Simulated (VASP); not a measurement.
Input of a VASP 6.6.1 run:

The input POSCAR:

```
MgGe
1.0
    0.0000000000      2.8002900000      2.8002900000
    2.8002900000      0.0000000000      2.8002900000
    2.8002900000      2.8002900000      0.0000000000
Mg Ge
1 1
Direct
    0.0000000000      0.0000000000      0.0000000000
    0.5000000000      0.5000000000      0.5000000000
```

File INCAR.step1:

```
PREC = Accurate
ENCUT = 600
EDIFF = 1E-8
ISMEAR = 0
SIGMA = 0.02
LREAL = F
LASPH = T
NELM = 100
ALGO = Fast
ISIF = 3
LWAVE = F
LCHARG = F
GGA = PE
IBRION = 2
NSW = 40
EDIFFG = -0.002
```

INCAR.step2

```
PREC = Accurate
ENCUT = 600
EDIFF = 1E-8
ISMEAR = 0
SIGMA = 0.02
LREAL = F
LASPH = T
NELM = 100
ALGO = Fast
ISIF = 3
LWAVE = F
LCHARG = F
GGA = PE
IBRION = 6
NFREE = 2
POTIM = 0.015
NSW = 1
```

KPOINTS

```
regular mesh
0
Gamma
  6 6 6
```

Potentials or basis: VASP PAW PBE potentials, release 64 (Mg, Ge_d).

Run with:

```sh
$ cat potpaw_PBE.64/Mg/POTCAR potpaw_PBE.64/Ge_d/POTCAR > POTCAR
$ cp INCAR.step1 INCAR
$ mpirun -np 1 vasp_std > vasp.out
$ cp CONTCAR POSCAR
$ cp INCAR.step2 INCAR
$ mpirun -np 1 vasp_std > vasp.out
```

(1) What does it give for the elastic constants C11, C12, C44?

(2) Estimate the Voigt bulk modulus.

(3) What does it give for the highest phonon frequency at Γ, LO-TO splitting left out?

## Answers

(1) 31, 56, -38 GPa.

(2) 48 GPa.

(3) 224 cm⁻¹.

Caveat: the elastic tensor has a negative eigenvalue, so either the cell is unstable as it stands or the mesh is too thin.

The PBE elastic-constant run behind this (2 atoms in its input) took 4.1 min on one MPI rank of AMD EPYC 9R45 (Zen 5). The host was shared with other jobs, which can slow a run.
